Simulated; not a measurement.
# AlAs: a single-point run

The task is a single-point run on AlAs. The structure is shown as the input types it. The cell is built on a prototype (NiAs type) and needn't be the phase found in nature.

Method: density functional or hybrid calculation with the settings of its input, plane waves (as first typed).

1 further run of the same task is left out (it didn't finish).

**1. The structure to begin with**

The structure is hexagonal, space group P6_3/mmc (No. 194). The conventional cell has a = 3.758 Å, b = 3.758 Å, c = 5.907 Å, α = 90.00°, β = 90.00°, γ = 120.00°. Al (site symmetry -3m) has 6 As at 2.62 Å and 2 Al at 2.95 Å as nearest neighbours. As (site symmetry -6m2) is surrounded by 6 Al at 2.62 Å.

Structure file:

```cif
data_structure
_symmetry_space_group_name_H-M 'P6_3/mmc'
_symmetry_Int_Tables_number 194
_cell_length_a 3.7580
_cell_length_b 3.7580
_cell_length_c 5.9069
_cell_angle_alpha 90.000
_cell_angle_beta 90.000
_cell_angle_gamma 120.000
_cell_volume 72.24
loop_
_atom_site_label
_atom_site_type_symbol
_atom_site_symmetry_multiplicity
_atom_site_Wyckoff_symbol
_atom_site_fract_x
_atom_site_fract_y
_atom_site_fract_z
_atom_site_occupancy
Al1 Al 2 a 0.00000 0.00000 0.00000 1
As1 As 2 c 0.33333 0.66667 0.25000 1
```

**2. Input and run**

File input.yaml:

```yaml
crystal:
  lattice:
    - [3.7579708945, 0.0, 0.0]
    - [-1.8789854473, 3.2544982613, 0.0]
    - [0.0, 0.0, 5.9068880427]
  atoms:
    - { symbol: Al, position: [0.0, 0.0, 0.0] }
    - { symbol: Al, position: [0.0, 0.0, 0.5] }
    - { symbol: As, position: [0.3333333333, 0.6666666667, 0.25] }
    - { symbol: As, position: [0.6666666667, 0.3333333333, 0.75] }
kpoints:
  mp_grid: { grid: [6, 6, 4] }
hamiltonian:
  xc: r2scan
scf:
  occupations: { method: fermi_dirac, width: 0.02 }
  n_extra_bands: 5
  convergence: { dr2_threshold: 0.0 }
  max_iter: 83
output:
  forces: true
  stress: true
  eigenvalues: true
```

Run with:

```
$ dft run input.yaml --threads 4 --pin off --max-ram 3686MiB --backend cpu --events-out ev --progress --plain --runs-dir out
```

What happens when this is run?

The run ended at the input check. The line that matters: «invalid value for `scf.convergence.dr2_threshold`: must be finite and > 0; got 0 eV»

In the input, scf.convergence.dr2_threshold is 0.0. The number typed is not permitted for that setting.

Remedy: delete scf.convergence.dr2_threshold (the default then holds).
